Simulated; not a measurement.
## Notes on TiTeAs

```
Ti As Te
1.0
    -0.00855    5.53395    0.03580
     3.66199   -0.00582    0.07889
     1.68548    2.72043   -6.35709
Ti As Te
2 2 2
Direct
  0.10531 0.59685 0.76307
  0.88721 0.38739 0.22781
  0.26389 0.99931 0.00353
  0.73678 0.00639 0.00916
  0.29198 0.29503 0.42398
  0.69862 0.70274 0.58346
```

The numbers come from plane-wave PAW DFT: r2SCAN, no spin polarisation, 500 eV, 4×5×3 (shifted by 0, 0.5, 0 steps) k points, gaussian occupations (width 0.0366 eV). Nothing was relaxed.

(1) Is it stable against the elements?

(2) What happens at the Fermi level?

(3) Where is the largest force?

(4) Which element gives electrons and which takes them?

Origin: a strained cell with displaced atoms, so it need not be a known compound. Caveats: the k mesh is coarse if the cell is a metal.

Results:

(1) -0.67 eV an atom against the elements' usual phases (free molecules for gases, crystals otherwise, with no correction for O₂ or N₂), so it is bound against them; other compounds may still compete. Relaxing would lower it.

(2) It is a metal, with about 1.4 states/eV a cell as the mean within 0.25 eV of the Fermi level, mostly Ti d (49 %), Te p (22 %) and As p (21 %).

(3) The largest is on As3: 1.22 eV/Å, components (-0.06, -1.21, 0.10). It makes 175° with the line to a nearest neighbour, As4 at 2.63 Å, pointing away from it.

(4) Bader charges in e: Ti +1.44, Te -0.65, As -0.81 to -0.77. In the mean Ti gives up most and As takes most.

Timing: the run behind this (6 atoms in its input) took 34 s on 2 threads (processor not recorded). The program was a development build.
